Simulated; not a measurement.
Crystal: PtS.

```
Pt S
1.0
     0.00000    2.89541    2.89541
     2.89541    0.00000    2.89541
     2.89541    2.89541    0.00000
Pt S
1 1
Cartesian
  0.0000 0.0000 0.0000
  1.4477 1.4477 1.4477
```

The cell comes from a database or a generator and needn't be the stable form of this composition.

Base run:

| Property | Result |
| --- | --- |
| Program | unnamed code |
| Functional | r2SCAN |
| Potentials or basis | built-in PAW |
| Cutoff | 500 eV (not typed: the program's choice for these potentials) |
| k mesh | 6 × 6 × 6 |
| Occupations | gaussian, width 0.05 eV |
| Spin | collinear spin, ferromagnetic start |
| Starting moments | [0.5, 0.0] μB |

Its results: band gap on the k mesh none (metal or under the smearing width); pressure -16.2 GPa; net moment 0.00 μB per cell.

Task: The run is repeated on the same cell with these changes: hubbard terms from none to Pt d U = 8 eV; hubbard projectors from none to ortho-atomic (the default). What comes out?

Result: Band gap on the k mesh none (metal or under the smearing width); pressure -14.4 GPa; net moment 0.00 μB per cell.

Caveats: the magnetic or orbital state may not be the lowest; the PAW data sets come from PBE, with cores solved anew for the run's functional, which leaves a small shift of forces and pressure; the starting moments weren't kept; so large a pressure means that the cell lies far from this level's equilibrium, or that cutoff or potentials fall short (some runs).

Wall-clock times with 2 atoms in the input: r2SCAN single point, 7.2 s; r2SCAN+U single point, 16 s. They ran on 2 threads of Arm Neoverse V1. Launch command: `dft run input.yaml --threads 2 --pin off --max-ram 5632MiB --backend cpu --events-out ev --progress --plain --runs-dir out`. The times give a sense of scale, and aren't a controlled comparison. The hosts were shared, and the program was a development build.
